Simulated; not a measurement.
Method: DFT PBE, scalar-relativistic, plane waves, PAW. All cells share a 420 eV cutoff and Γ-centred k meshes spaced at most about 0.3 Å⁻¹ (about 0.25 or finer for metals, 2π included). No spin polarisation.

These are static total energies at zero pressure.

Two forms of Sc3BP4 were relaxed alike.

1.

Space group Fmm2 (No. 42). a = 7.375 Å, b = 10.897 Å, c = 7.605 Å, α = 90.00°, β = 90.00°, γ = 90.00°
```tsv
atom	site	symmetry	x	y	z
Sc	8b	..2	0.2500	0.2500	0.4566
Sc	4a	mm2	0.5000	0.0000	0.7144
B	4a	mm2	0.5000	0.0000	0.3688
P	8c	m..	0.0000	0.2449	0.2085
P	8d	.m.	0.2332	0.0000	0.9445
```

2.

Space group R3m:H (No. 160). a = 7.553 Å, b = 7.553 Å, c = 9.083 Å, α = 90.00°, β = 90.00°, γ = 120.00°
```tsv
atom	site	symmetry	x	y	z
Sc	9b	.m	0.1689	0.3378	0.5905
B	3a	3m	0.0000	0.0000	0.1351
P	3a	3m	0.0000	0.0000	0.7490
P	9b	.m	0.8121	0.6242	0.4480
```

Task: Which would you expect to be lower, and how large is the difference?

Result: Cell 2 is lower, by 144 meV/atom. Cell 1 has Sc and B ordered on rock salt sites, space group Fmm2 (No. 42), 19.1 Å³/atom and no gap on its mesh; cell 2 has Sc and B ordered on rock salt sites, space group R3m (No. 160), 18.7 Å³/atom and no gap. The shortest distance is 1.81 Å (B–P) in cell 1 and 1.91 Å (B–P) in cell 2. In cell 1, around Sc on a site of symmetry 2 lie 6 P at 2.64–2.73 Å; around B lie 2 P at 1.81 Å, 1 Sc at 2.63 Å and 2 P at 3.04 Å; P on its first site is surrounded by 5 Sc at 2.64–2.67 Å and 1 B at 3.04 Å; 2 more sites not described. In cell 2, Sc is surrounded by 6 P at 2.64–2.68 Å and 1 B at 2.88 Å; around B lie 3 P at 1.91 Å and 3 Sc at 2.88 Å; around P on a site of symmetry 3m lie 6 Sc at 2.64–2.67 Å; 1 more site not described. Both come from invented guesses.

Cells relaxed within their symmetry can be saddle points.
